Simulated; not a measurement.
Theory: DFT PBE, scalar-relativistic, plane waves, PAW. All cells share a 420 eV cutoff and Γ-centred k meshes spaced at most about 0.3 Å⁻¹ (about 0.25 or finer for metals, 2π included). No spin polarisation.

Each guess is relaxed in cell and atoms at zero pressure, on a coarse mesh first where it starts far from rest and then on a converged one. The steps can't lower the symmetry of the start, but it can rise. Energies are static (0 K, no zero-point motion).

Two unrelaxed guesses for Te5As:

A.

```yaml
crystal:
  lattice:
    - [0.00000, 4.63564, 4.63564]
    - [4.63564, 0.00000, 4.63564]
    - [4.63564, 4.63564, 0.00000]
  atoms:
    - { symbol: Te, position: [0.25000, 0.25000, 0.25000] }
    - { symbol: Te, position: [0.62426, 0.12721, 0.62426] }
    - { symbol: Te, position: [0.62426, 0.62426, 0.12721] }
    - { symbol: Te, position: [0.62426, 0.62426, 0.62426] }
    - { symbol: Te, position: [0.12721, 0.62426, 0.62426] }
    - { symbol: As, position: [0.00000, 0.00000, 0.00000] }
```

B.

```yaml
crystal:
  lattice:
    - [3.51401, 2.02882, 5.35747]
    - [-3.51401, 2.02882, 5.35747]
    - [0.00000, -4.05763, 5.35747]
  atoms:
    - { symbol: Te, position: [0.08164, 0.08164, 0.08164] }
    - { symbol: Te, position: [0.91836, 0.91836, 0.91836] }
    - { symbol: Te, position: [0.00000, 0.50000, 0.50000] }
    - { symbol: Te, position: [0.50000, 0.00000, 0.50000] }
    - { symbol: Te, position: [0.50000, 0.50000, 0.00000] }
    - { symbol: As, position: [0.50000, 0.50000, 0.50000] }
```

Problem. Do they relax into the same structure? If not, which is lower?

Solution. No. B ends lower, by 0.56 eV/atom. A: F-43m at 33.2 Å³/atom → F-43m at 29.0 Å³/atom; B: R-3m at 38.2 Å³/atom → R-3m at 32.5 Å³/atom. Counting all near atoms (for each partner element, those within 1.25 times its shortest distance or 1.15 times the sum of covalent radii, where it is the nearest in units of that sum or under 1.3; a plus sign parts groups by distance over the sum of covalent radii; the shortest distance is added where it exceeds 1.18 times the sum of covalent radii; a slash parts the counts of unlike sites), the end of A has Te 6+3/12 from 3.7 Å, As 16 from 3.7 Å and the end of B has Te 3+1/4, As 6. The end of B holds Te–Te nets (shortest 2.99 Å); in the end of A the shortest Te–Te distance is 3.13 Å, near bonding range too. End of A. Conventional cell: a = 8.864 Å. Around Te on a site of symmetry 3m lie 6 Te at 3.13–3.14 Å, 3 As at 3.67 Å and 3 Te at 3.68 Å; around Te on a site of symmetry -43m lie 12 Te at 3.68 Å and 4 As at 3.84 Å; As has 16 Te at 3.67–3.84 Å (long against covalent radii, as for large ions). End of B. Conventional cell: a = 7.821 Å, c = 11.037 Å. Te on a site of symmetry 3m is surrounded by 3 Te at 2.99 Å and 1 Te at 3.44 Å; around Te on a site of symmetry 2/m lie 2 As at 2.91 Å and 2 Te at 2.99 Å; As is surrounded by 6 Te at 2.91 Å.

Ends held by symmetry can be saddle points. Even the lowest of the cells shown lies +0.16 eV/atom against the elements. Spin–orbit coupling, which can matter for Te, is left out. In R-3m, F-43m an odd number of electrons in the primitive cell allows no gap without spin; a larger cell or a magnetic state could open one. Some structure types and database cells were kept out of the candidates from the start, so a known form may be missing.
